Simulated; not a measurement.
Theory: DFT PBE, scalar-relativistic, plane waves, PAW. Settings: cutoff 420 eV, Γ-centred meshes spaced at most about 0.3 Å⁻¹, and about 0.25 Å⁻¹ or finer for metals (2π included), Gaussian smearing. Spin is collinear in cells that carry moments; the others ran without spin or lost their moments.

Temperature and zero-point effects are left out.

Problem. Order these relaxed structures of Al₂RuCN₂ by energy, lowest first, with the energy over the lowest of them.
1.
(parallel moments up to 0.5 μB)
```xyz
6
Lattice="-1.7498 1.7498 5.5284 1.7498 -1.7498 5.5284 1.7498 1.7498 -5.5284" Properties=species:S:1:pos:R:3 pbc="T T T"
Al    0.0000    1.7498    2.7642
Al    1.7498    0.0000    2.7642
Ru    0.0000    0.0000    5.5284
C     0.0000    0.0000    0.0000
N     0.0000    0.0000    3.3632
N     0.0000    0.0000    7.6936
```

2.
(no moments)
```xyz
6
Lattice="4.0948 0.0000 0.0000 0.0000 4.0948 0.0000 0.0000 0.0000 3.9751" Properties=species:S:1:pos:R:3 pbc="T T T"
Al    0.0000    2.0474    0.0000
Al    2.0474    0.0000    0.0000
Ru    0.0000    0.0000    1.9876
C     0.0000    0.0000    0.0000
N     2.0474    2.0474    0.6954
N     2.0474    2.0474    3.2798
```

Solution. 1 (0 meV/atom), 2 (301 meV/atom). Forms: cell 1 I4/mmm; cell 2 P4/mmm. Counting C or N atoms around Al and Ru (for each partner element, those within 1.25 times its shortest distance or 1.15 times the sum of covalent radii, where it is the nearest in units of that sum or under 1.3): cell 1 has Al 4, Ru 6; cell 2 has Al 6, Ru 2. Cell 2 holds N–N pairs (shortest 1.39 Å); in cell 1 the shortest N–N distance is 2.75 Å. Both come from invented guesses. The lowest form computed isn't among them: it has space group P-4m2 (No. 115), 11.8 Å³/atom and lies 0.52 eV/atom below the best shown. Even the lowest of the cells shown lies +0.32 eV/atom against the elements.

Another magnetic order may lie lower. Cells relaxed within their symmetry can be saddle points. Some types were kept out of the candidates beforehand, so the set may lack a known form.
